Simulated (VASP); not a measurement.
Molecule: C3OH6, in a box.

```
C O H
1.0
    14.73578    0.00000    0.00000
     0.00000   15.23578    0.00000
     0.00000    0.00000   15.73578
C O H
3 1 6
Direct
  0.49325 0.44301 0.54510
  0.52528 0.49852 0.46968
  0.48505 0.58942 0.47028
  0.52626 0.65659 0.45325
  0.51971 0.37576 0.54100
  0.41869 0.43911 0.54666
  0.51598 0.47143 0.60571
  0.59956 0.50450 0.46627
  0.50263 0.46757 0.40971
  0.41127 0.59242 0.48820
```

Program: VASP 6.6.1. Alike in all runs: task single point; no spin polarisation; cell as given; k mesh 1 × 1 × 1; cutoff (eV) 400; smearing gaussian 0.01 eV.

Q: Order these runs on this cell by their band gap on the k mesh, lowest first.
A. level RPBE; potentials or basis VASP PAW PBE potentials, release 64 (C, O, H)
B. level HSE06+D3(BJ); potentials or basis VASP PAW PBE potentials, release 64 (C, O, H); grid for exact exchange (PRECFOCK) Fast; screening parameter 0.2 1/A
C. level LDA; potentials or basis VASP PAW LDA potentials, release 64 (C, O, H)

A: C (3.62 eV), A (3.79 eV), B (5.73 eV).

Caveats: the standard files for N, O and F lose accuracy on very short bonds.

Wall times with 10 atoms in the input: LDA single point, 34 s; RPBE single point, 42 s; HSE06+D3(BJ) single point, 80 s. They ran on 4 MPI ranks of Intel Xeon 6975P-C (Granite Rapids). Launch command: `mpirun -np 4 vasp_gam > vasp.out`. The times give a sense of scale, and aren't a controlled comparison. The hosts were shared, so the times are rough.
